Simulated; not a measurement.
## KBr and its denser forms

Method: DFT PBE, scalar-relativistic, plane waves, PAW. All cells share a 420 eV cutoff and Γ-centred k meshes spaced at most about 0.3 Å⁻¹ (2π included). No spin polarisation.

All energies are static (0 K, no zero-point motion). All cells are relaxed at this level.

```csv
form,space group,conventional cell,V (Å³/atom),E over A (meV/atom)
A,Fm-3m (No. 225),a = 6.705 Å,37.69,0
B,Cmcm (No. 63),"a = 4.324 Å, b = 13.003 Å, c = 5.105 Å",35.88,54
C,Pm-3m (No. 221),a = 4.043 Å,33.06,73
```

Task: Estimate the pressure at which each denser form shown overtakes A in enthalpy, neglecting compression, and say which comes first.

Result: With H = E + PV and fixed volumes, the enthalpies cross at P = ΔE/(V_A − V) for a denser form of volume V). For B: 0.054 eV / 1.81 Å³ = 0.0298 eV/Å³ = 4.8 GPa. For C: 0.073 eV / 4.63 Å³ = 0.0158 eV/Å³ = 2.5 GPa. (1 eV/Å³ = 160.2 GPa.) C comes first. Past that, no form computed is denser than C, so the others never become lowest. The more open form is usually the softer one, so ΔV shrinks under load and the true crossing tends to lie higher; dense phases that weren't computed may step in before it.

Task: How much more entropy per atom would B need to be favoured over A at 300 K and zero pressure?

Result: ΔS = ΔE/T = 0.054 eV / 300 K, and with k_B = 8.617×10⁻⁵ eV/K that is 2.1 k_B per atom. Vibrational entropies of polymorphs differ by a few tenths of k_B per atom as a rule, so this is out of reach.

Origin: A, reached from a cell as deposited in COD, among other starts; B, invented; C, reached from a Materials Project cell. Some candidate types were left out of the draw beforehand, so a known form may be missing.
